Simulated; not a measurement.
# InSb: the cost of one run

Program: an electronic-structure code. Level of theory: DFT PBE+D3(BJ), scalar-relativistic, plane waves, PAW. These are calculated values, not measurements.

10 further runs of the same task are left out: 10 set aside as unsound or not needed.

### 1 The structure to begin with

It takes space group P1 (No. 1, triclinic). Conventional cell: a = 4.645 Å, b = 4.645 Å, c = 19.049 Å, α = 90.00°, β = 90.00°, γ = 120.00°. In (site symmetry 1) has 3 Sb at 2.79 Å as nearest neighbours. Sb (site symmetry 1) is surrounded by 3 In at 2.79 Å.

Coordinates:

```cif
data_structure
_symmetry_space_group_name_H-M 'P1'
_symmetry_Int_Tables_number 1
_cell_length_a 4.6453
_cell_length_b 4.6453
_cell_length_c 19.0491
_cell_angle_alpha 90.000
_cell_angle_beta 90.000
_cell_angle_gamma 120.000
_cell_volume 355.99
loop_
_atom_site_label
_atom_site_type_symbol
_atom_site_symmetry_multiplicity
_atom_site_Wyckoff_symbol
_atom_site_fract_x
_atom_site_fract_y
_atom_site_fract_z
_atom_site_occupancy
In1 In 1 a 0.33333 0.66667 0.27689 1
Sb1 Sb 1 a 0.66667 0.33333 0.23623 1
In2 In 1 a 0.66667 0.55556 0.53279 1
Sb2 Sb 1 a 0.33333 0.88889 0.49213 1
```

This is the geometry of the first run shown, built on a cell relaxed beforehand with the same method.

### 2 Plan of the line

Atoms count from 1 in the order of the input.

The upper layer of a bilayer is slid over the lower one; relaxed at each slide: nothing; the origin of the map has Sb4 above In1; the distance between the facing planes is held at 4.10 Å.

The axes are (1) slide of the upper layer along the first cell vector, from Sb4 above In1: 9 values from 0.000 to 0.889, periodic; (2) slide of the upper layer along the second cell vector, from Sb4 above In1: 9 values from 0.000 to 0.889, periodic.

Nothing else is relaxed. Points are written as (first, second).

The two vectors of the plane (Å): (4.645, 0.000, 0.000); (-2.323, 4.023, 0.000).

### 3 Grid point (0/9, 2/9) of the map's two axes

The cell repeats along c, and a dipole correction in the vacuum removes the field between the copies.

File input.yaml:

```yaml
crystal:
  lattice:
    - [4.6453220799, 0.0, 0.0]
    - [-2.32266104, 4.0229669299, 0.0]
    - [0.0, 0.0, 19.04911568]
  atoms:
    - { symbol: In, position: [0.3333333333, 0.6666666667, 0.2768925303] }
    - { symbol: Sb, position: [0.6666666667, 0.3333333333, 0.2362314385] }
    - { symbol: In, position: [0.6666666667, 0.5555555556, 0.5327867104] }
    - { symbol: Sb, position: [0.3333333333, 0.8888888889, 0.4921256187] }
basis:
  ecutwfc: 420
kpoints:
  mp_grid: { grid: [6, 6, 1] }
hamiltonian:
  xc: pbe
  pseudopotentials: { kind: paw, paw: { folder: soft_1 } }
  dispersion: d3bj
scf:
  occupations: { method: gaussian, width: 0.05 }
output:
  forces: true
  eigenvalues: true
efield:
  axis: 3
  dipole_correction: true
  ramp_width: 0.04
```

The run is started by

```console
> dft run input.yaml --threads 1 --pin off --max-ram 3072MiB --backend cpu --events-out ev --progress --plain --runs-dir out
```

Q: Estimate wall time and peak memory on 1 thread of Arm Neoverse V1, shared host.

About 23 s, with a peak of 0.52 GiB.
